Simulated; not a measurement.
The calculation used an electronic-structure code, DFT PBE, scalar-relativistic, plane waves, PAW. All cells share a 420 eV cutoff and Γ-centred k meshes spaced about 0.3 Å⁻¹ or finer (0.25 for metals, 2π included). No spin polarisation.

Relaxed structures of TaGe₃W₄, with energies over the first row. Coordination counts Ge atoms around Ta and W (those within 1.25 times the shortest such distance or 1.15 times the sum of covalent radii, 1.27 where that leaves under three; a plus sign parts nearer from farther groups; a slash parts the counts of unlike sites).

```tsv
#	form	sites	V (Å³/atom)	coordination	ΔE (meV/atom)
1	I4/mcm	Ta 4b; Ge 4a, 8h; W 16k	15.7	Ta 4, W 6	0
2	P-6c2	Ta 2a; Ge 6k; W 6k, 2c	15.8	Ta 6, W 2+3/6	101
3	I4/mcm	Ta 4c; Ge 8h, 4a; W 16l	15.8	Ta 4+2, W 5	134
```

A further structure, relaxed alike:

```
Ta Ge W
1.0
     3.29291    0.00000    0.00000
     0.00000    3.29291    0.00000
     0.00000    0.00000   11.79239
Ta Ge W
1 3 4
Direct
  0.00000 0.00000 0.00000
  0.50000 0.50000 0.87020
  0.50000 0.50000 0.12980
  0.00000 0.00000 0.50000
  0.00000 0.00000 0.74543
  0.00000 0.00000 0.25457
  0.50000 0.50000 0.62706
  0.50000 0.50000 0.37294
```

Q: Where does it fall in the ranking, and at what energy?

A: It falls between rows 2 and 3, 120 meV/atom above row 1, with space group P4/mmm (No. 123) and 16.0 Å³/atom. Counting Ge atoms around Ta and W, this cell has Ta 8, W 5 and row 1 has Ta 4, W 6. Row 1 holds Ge–Ge chains (shortest 2.58 Å); in this cell the shortest Ge–Ge distance is 3.06 Å. Ta is surrounded by 8 Ge at 2.79 Å, 2 W at 3.00 Å and 4 Ta at 3.29 Å; Ge on a site of symmetry 4mm has 5 W at 2.75–2.87 Å, 4 Ta at 2.79 Å, 1 Ge at 3.06 Å and 4 Ge at 3.29 Å; around Ge on a site of symmetry 4/mmm lie 10 W at 2.77–2.89 Å and 4 Ge at 3.29 Å; W on its first site has 4 W at 2.71 Å, 5 Ge at 2.75–2.89 Å, 1 Ta at 3.00 Å and 4 W at 3.29 Å; 1 more site not described.

Even the lowest cell shown lies +0.11 eV/atom against the elements' standard structures at this level. The k mesh leaves some 4 meV/atom of noise in the energy of each metallic cell. These runs have no spin–orbit coupling, which can matter for Ta and W. Cells relaxed within their symmetry can be saddle points. Some candidate types were left out of the draw beforehand, so a known form may be missing.

Cost: 4 of the runs behind this (PBE cell relaxation; inputs of 8 to 16 atoms) needed 3.3 to 15 min of wall time each, on one thread of Arm Neoverse V2. Launch command: `dft run input.yaml --threads 1 --pin off --max-ram 2560MiB --backend cpu --events-out ev --progress --plain --runs-dir out`. The hosts were shared with other jobs. The program was a development build.
